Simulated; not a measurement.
B4Sb3As as one 8-atom ordering on the zincblende lattice, 8 atoms and 72 valence electrons in a cell of about 135 Å³, was run 7 times, each time on 4 threads of Intel(R) Xeon(R) Processor @ 2.50GHz (Skylake/Cascade Lake), with other jobs on the host.

```csv
run,k mesh,irreducible k,cutoff (eV),plane waves,bands,SCF iterations,wall time,peak host memory (GiB)
"relaxation, PBE",6×6×6,30,420,2705,44,37,48 s,0.58
"relaxation, r2SCAN",6×6×6,30,500,3467,44,27,80 s,1.1
"bands, PBE",8×8×8,59,420,2665,42,7,28 s,0.79
"single point, r2SCAN",8×8×8,59,500,3467,42,7,?,?
"single point, HSE06",4×4×4,13,420,2665,42,16,?,?
"single point, PBE+SOC",8×8×8,59,420,2665,84,9,2.5 min,2
"single point, PBE0",4×4×4,13,420,2665,42,16,?,?
```

Q: Estimate the missing times and memories.

A:
```
                 run  wall time  peak host memory (GiB)
 single point, HSE06    6.1 min                     2.6
single point, r2SCAN       35 s                       1
  single point, PBE0      6 min                     2.6
```

Only the levels marked +SOC include spin-orbit coupling.
